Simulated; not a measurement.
Method: DFT PBE, scalar-relativistic, plane waves, PAW. All cells share a 420 eV cutoff and Γ-centred k meshes spaced at most about 0.3 Å⁻¹ (about 0.25 or finer for metals, 2π included). No spin polarisation in the final relaxations.

These are static total energies at zero pressure.

Compare these two cells of MgCd3O, each relaxed at this level.

A.

```yaml
crystal:
  lattice:
    - [4.34254, 0.00000, 0.00000]
    - [0.00000, 4.34254, 0.00000]
    - [0.00000, 0.00000, 5.42566]
  atoms:
    - { symbol: Mg, position: [0.00000, 0.00000, 0.04270] }
    - { symbol: Cd, position: [0.50000, 0.50000, 0.07856] }
    - { symbol: Cd, position: [0.00000, 0.50000, 0.48792] }
    - { symbol: Cd, position: [0.50000, 0.00000, 0.48792] }
    - { symbol: O, position: [0.50000, 0.50000, 0.67081] }
```

B.

```yaml
crystal:
  lattice:
    - [7.48623, 0.00000, 0.00000]
    - [-3.74312, 6.48327, 0.00000]
    - [0.00000, 0.00000, 4.67618]
  atoms:
    - { symbol: Mg, position: [0.00000, 0.00000, 0.50000] }
    - { symbol: Mg, position: [0.00000, 0.00000, 0.00000] }
    - { symbol: Cd, position: [0.79441, 0.58881, 0.75000] }
    - { symbol: Cd, position: [0.20559, 0.79441, 0.25000] }
    - { symbol: Cd, position: [0.58881, 0.79441, 0.25000] }
    - { symbol: Cd, position: [0.41119, 0.20559, 0.75000] }
    - { symbol: Cd, position: [0.20559, 0.41119, 0.25000] }
    - { symbol: Cd, position: [0.79441, 0.20559, 0.75000] }
    - { symbol: O, position: [0.66667, 0.33333, 0.25000] }
    - { symbol: O, position: [0.33333, 0.66667, 0.75000] }
```

**Question.** Which is lower in energy, and by how much?

**Answer.** A is lower, by 0.45 eV/atom. A has space group P4mm (No. 99), 20.5 Å³/atom and no gap on its mesh; B has space group P6_3/mmc (No. 194), 22.7 Å³/atom and no gap. Counting Cd or Mg atoms around O (for each partner element, those within 1.25 times its shortest distance or 1.15 times the sum of covalent radii, where it is the nearest in units of that sum or under 1.3; the shortest distance is added where it exceeds 1.18 times the sum of covalent radii), A has O 5 and B has O 6 from 2.9 Å. The denser one is the lower, and pressure would at first widen the difference. Both come from invented guesses.

Cells relaxed within their symmetry can be saddle points.

Time and hardware: of two of the runs behind this (PBE cell relaxation; inputs of 5 to 10 atoms), the shorter took 4.9 min of wall time and the longer 7 min, on one thread of Intel Xeon at 2.5 GHz (Skylake/Cascade Lake). Launch command: `dft run input.yaml --threads 1 --pin off --max-ram 2560MiB --backend cpu --events-out ev --progress --plain --runs-dir out`. The hosts were shared, so the times are rough. The program was a development build.
